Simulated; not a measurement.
An input:

```yaml
crystal:
  lattice:
    - [2.4273810169, 0.0, 0.0]
    - [-1.2136905084, 2.1021736253, 0.0]
    - [0.0, 0.0, 3.9230481315]
  atoms:
    - { symbol: Co, position: [0.3333333333, 0.6666666667, 0.25], spin: 1.558, spin_axis: [0, 0, 1] }
    - { symbol: Co, position: [0.6666666667, 0.3333333333, 0.75], spin: 1.558, spin_axis: [0, 0, 1] }
hamiltonian:
  xc: lda
  pseudopotentials:
    kind: paw_fr
    paw:
      Co: "pseudopotentials/Co.paw"
basis:
  ecutwfc: 420
  fft_grid_basis: typed
kpoints:
  mp_grid: { grid: [15, 15, 8], shift: [0, 0, 0] }
magnetization:
  noncollinear: true
  spin_orbit: true
scf:
  occupations: { method: fermi_dirac, width: 0.05 }
```

and its output:

```
Warning: the record states the generating functional pbe (its physics header spells it `PBE`), which answers neither for hamiltonian.xc's functional nor for the lda family's — results may be inconsistent (PPs are generated against a specific XC)
Engine: dft, x86_64-unknown-linux-gnu
Pseudopotentials: kind: paw_fr
Pseudopotential: Co, paw_fr, valence charge 17, recommended cutoff 420 eV (normal) 
Functional definition: SPW92
  exchange = slater_x
  correlation = pw_c
Crystal: 2 atoms, lattice volume = 20.018 Å³
Basis set: ecut = 420 eV, 391 PW (Γ)
Bands: 42, of which v1, the nominal top of the filled ones, is band 34 counted from 1 (33 counted from 0)
Symmetry: 12 space group operations + 12 with time reversal
Magnetic group: BNS 194.270 (UNI 1500), of the structure as read, at distance tolerance 2.7e-5 Å
k-points: 135 of 1800 (time reversal used)
Projection manifold: j_resolved (fully-relativistic pseudo-atomic orbitals)
Non-local potential: Co, projectors of the file, l = 0: 3, l = 1: 4, l = 2: 6, l = 3: 2
PAW form: soft (Blöchl's): semilocal exchange-correlation on the pseudo side does not see the compensation charge
PAW frozen core: Co, regenerated for the run's functional, and the local potential with it (the file was generated under x = pbe(κ = 0.804, μ = 0.2195149727645171), c = pbe(β = 0.06672455060314922))
PAW one-centre angular grid: Co, 590 points (default); XC on 64 Gauss nodes
Initial density: superposition of atomic densities (chi_scale 0.1, normalization cell)
Starting moments: Σ|m| = 3.116 μB on 2 of 2 sites
Initial wavefunctions: pseudopotential atomic-orbital guess
Functional: x = slater, c = lda
iter 1 solved again at ethr=1.98e-3 eV; its pass at ethr=3.10e-3 eV (dr2=6.73e-1 eV) is discarded
SCF iter   1: F=—  HF=-10126.069826 eV  |F-HF|=—  |Δ(HF+E_count)|=         —  Δρ=8.28e-2  dr2=7.00e-1  dr2_m=1.47e-1  ethr=1.98e-3  |M|=2.84e0 ∫|m|=2.89e0 μB  |m|>n=0.0e0 m-floor=0.0e0 τ_xc=2.6e-48  β_m=0.30  ⟨swp⟩=1.1  Hψ=35241  notcnv=0
SCF iter   2: F=—  HF=-10125.984411 eV  |F-HF|=—  |Δ(HF+E_count)|=   8.54e-2  Δρ=5.34e-2  dr2=7.81e-2  dr2_m=1.31e-1  ethr=1.98e-3  |M|=2.90e0 ∫|m|=2.98e0 μB  |m|>n=0.0e0 m-floor=0.0e0 τ_xc=6.5e-21  β_m=1.00  ⟨swp⟩=2.1  Hψ=8849  notcnv=0
SCF iter   3: F=—  HF=-10125.949940 eV  |F-HF|=—  |Δ(HF+E_count)|=   3.45e-2  Δρ=1.43e-2  dr2=5.95e-3  dr2_m=9.36e-3  ethr=2.30e-4  |M|=2.92e0 ∫|m|=3.06e0 μB  |m|>n=0.0e0 m-floor=0.0e0 τ_xc=9.2e-21  β_m=1.00  ⟨swp⟩=2.0  Hψ=12246  notcnv=0  defer=94
SCF iter   4: F=—  HF=-10125.966816 eV  |F-HF|=—  |Δ(HF+E_count)|=   1.69e-2  Δρ=6.18e-3  dr2=2.42e-3  dr2_m=1.75e-3  ethr=1.75e-5  |M|=2.94e0 ∫|m|=3.10e0 μB  |m|>n=0.0e0 m-floor=0.0e0 τ_xc=1.2e-20  β_m=1.00  ⟨swp⟩=2.3  Hψ=11274  notcnv=0  defer=104
SCF iter   5: F=—  HF=-10125.987070 eV  |F-HF|=—  |Δ(HF+E_count)|=   2.03e-2  Δρ=4.55e-3  dr2=1.25e-3  dr2_m=9.51e-4  ethr=7.11e-6  |M|=2.96e0 ∫|m|=3.12e0 μB  |m|>n=0.0e0 m-floor=0.0e0 τ_xc=1.4e-20  β_m=1.00  ⟨swp⟩=2.1  Hψ=6738  notcnv=0  defer=104
SCF iter   6: F=—  HF=-10125.999572 eV  |F-HF|=—  |Δ(HF+E_count)|=   1.25e-2  Δρ=3.38e-3  dr2=3.77e-4  dr2_m=5.24e-4  ethr=3.68e-6  |M|=2.98e0 ∫|m|=3.14e0 μB  |m|>n=0.0e0 m-floor=0.0e0 τ_xc=1.5e-20  β_m=0.30  ⟨swp⟩=2.0  Hψ=10339  notcnv=0  defer=104
Mixer restart at iter 6: flushing history
spin-set hold released at iteration 6 (site moments contracting): the magnetisation degrees of freedom join the quasi-Newton model from the next iteration; the mixer history was flushed
SCF iter   7: F=—  HF=-10126.008268 eV  |F-HF|=—  |Δ(HF+E_count)|=   8.70e-3  Δρ=4.64e-3  dr2=7.70e-5  dr2_m=9.86e-4  ethr=1.11e-6  |M|=2.99e0 ∫|m|=3.16e0 μB  |m|>n=0.0e0 m-floor=0.0e0 τ_xc=1.5e-20  β_m=0.63  ⟨swp⟩=2.0  Hψ=10028  notcnv=0  defer=104
SCF iter   8: F=—  HF=-10126.018196 eV  |F-HF|=—  |Δ(HF+E_count)|=   9.93e-3  Δρ=4.42e-3  dr2=1.39e-3  dr2_m=8.96e-4  ethr=2.26e-7  |M|=3.03e0 ∫|m|=3.21e0 μB  |m|>n=0.0e0 m-floor=0.0e0 τ_xc=1.6e-20  β_m=0.73  ⟨swp⟩=3.0  Hψ=14548  notcnv=0  defer=104
SCF iter   9: F=—  HF=-10126.018917 eV  |F-HF|=—  |Δ(HF+E_count)|=   7.21e-4  Δρ=6.44e-3  dr2=4.31e-3  dr2_m=1.24e-4  ethr=2.26e-7  |M|=3.03e0 ∫|m|=3.22e0 μB  |m|>n=0.0e0 m-floor=0.0e0 τ_xc=1.7e-20  β_m=0.57  ⟨swp⟩=3.0  Hψ=13545  notcnv=0  defer=104
SCF iter  10: F=—  HF=-10126.018007 eV  |F-HF|=—  |Δ(HF+E_count)|=   9.10e-4  Δρ=5.93e-4  dr2=3.62e-5  dr2_m=6.01e-6  ethr=2.26e-7  |M|=3.03e0 ∫|m|=3.22e0 μB  |m|>n=0.0e0 m-floor=0.0e0 τ_xc=1.7e-20  β_m=0.79  ⟨swp⟩=2.6  Hψ=12511  notcnv=0  defer=104
SCF iter  11: F=—  HF=-10126.018001 eV  |F-HF|=—  |Δ(HF+E_count)|=   6.09e-6  Δρ=7.14e-5  dr2=5.04e-7  dr2_m=4.36e-8  ethr=1.07e-7  |M|=3.03e0 ∫|m|=3.22e0 μB  |m|>n=0.0e0 m-floor=0.0e0 τ_xc=1.6e-20  β_m=0.89  ⟨swp⟩=2.0  Hψ=7846  notcnv=0  defer=104
SCF iter  12: F=-10126.018001 eV  HF=-10126.018001 eV  |F-HF|=4.82e-10  |Δ(HF+E_count)|=   3.07e-8  Δρ=4.83e-6  dr2=1.02e-9  dr2_m=1.08e-9  ethr=2.94e-10  |M|=3.03e0 ∫|m|=3.22e0 μB  |m|>n=0.0e0 m-floor=0.0e0 τ_xc=1.6e-20  ⟨swp⟩=1.2  Hψ=16452  notcnv=0
SCF 1 converged in 12 iterations: F = -10126.018001 eV  dr2 = 1.02e-9
SCF converged after 12 iterations
Magnetization: |M| = 3.0342 μB,  M = (-0.0000, +0.0000, +3.0342) μB
Absolute magnetization: 3.2220 μB (∫|m|, with the PAW one-centre terms)
  site 0: m = (-0.0000, +0.0000, +1.5606) μB, |m| = 1.5606 μB  (R = 0.99 Å)
  site 1: m = (-0.0000, -0.0000, +1.5606) μB, |m| = 1.5606 μB  (R = 0.99 Å)
Free energy (F): -10126.018001 eV
Harris-Foulkes:  -10126.018001 eV  (|F-HF|=4.82e-10)
Internal energy: -10126.003903 eV  (E = F + TS)
E sigma→0 (E₀):  -10126.010952 eV
Entropy (-TS):   -0.014098 eV (-7.049 meV/atom)
Fermi energy:    20.103964 eV
--- Per-component energies (eV) ---
  E_band       = -434.349077
  E_kinetic    = 912.824365
  E_local      = -5441.892085  (includes V_loc(G=0)·N_el)
  E_nonlocal   = 918.307914
  E_hartree    = 2283.422917
  E_xc         = -317.060927
  E_vxc        = -411.638804  (∫ρ·V_xc dr)
  E_paw        = -2905.495883  (= ΣΔE_a)
  E_vpaw       = -978.797298  (= ΣTr[D̂ρ^β])
  E_aug_tail   = 0.000067  (compensation charges beyond the density's cutoff)
  E_ewald      = -5576.950833
  E_core_change = 0.840561  (= ΣΔE_core)
  E_smearing   = -0.014098  (= −TS)
  E_closure    = -0.000000  (closes the sum)
  Σ components = -10126.018001   (vs F -10126.018001, Δ=0.00e0)
```

Run time: a run of the calculation behind this (2 atoms in its input) took 12 s (wall time) on 4 threads (processor not recorded). The program was a development build.
